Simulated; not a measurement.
Energy, volume and coordination in SnGe3Se4

Level of theory: DFT PBE, scalar-relativistic, plane waves, PAW. Settings: cutoff 420 eV, Γ-centred meshes spaced at most about 0.3 Å⁻¹, and about 0.25 Å⁻¹ or finer for metals (2π included), Gaussian smearing. No spin polarisation.

These are static total energies at zero pressure. Rows are sorted by volume; energies count from the lowest form computed. Coordination counts Ge or Se atoms around Sn (for each partner element, those within 1.25 times its shortest distance or 1.15 times the sum of covalent radii, where it is the nearest in units of that sum or under 1.3).

```csv
row,form,source,atoms,coordination,V (Å³/atom),gap on mesh (eV),ΔE (meV/atom)
1,R-3m,invented,8,Sn 6,23.9,0.06,0
2,Pmmm,invented,8,Sn 6,24.0,0,10
3,I4/mmm,invented,8,Sn 6,24.1,0,15
4,Pm-3m,invented,8,Sn 6,24.1,0,21
5,P4/mmm,invented,8,Sn 6,24.1,0,?
```

The cell of row 5:

```
Sn Ge Se
1.0
     4.08584    0.00000    0.00000
     0.00000    4.08584    0.00000
     0.00000    0.00000   11.54333
Sn Ge Se
1 3 4
Direct
  0.50000 0.50000 0.00000
  0.00000 0.00000 0.74381
  0.50000 0.50000 0.50000
  0.00000 0.00000 0.25619
  0.00000 0.00000 0.50000
  0.50000 0.50000 0.25849
  0.00000 0.00000 0.00000
  0.50000 0.50000 0.74151
```

Question: Estimate the missing energy, and say where the row ranks.

Answer: 14 meV/atom, which puts it level, within the accuracy, with row 2 and level, within the accuracy, with row 3. Counting Ge or Se atoms around Sn, row 5 and the lowest form (row 1) both have Sn 6.

An observed structure of this formula, if there is one, may be missing.

The k mesh leaves some 4 meV/atom of noise in the energy of each metallic cell. The zero gap of Pm-3m may come from the functional, which often closes small gaps. Cells relaxed within their symmetry can be saddle points. Some structure types and database cells were kept out of the candidates from the start, so a known form may be missing.
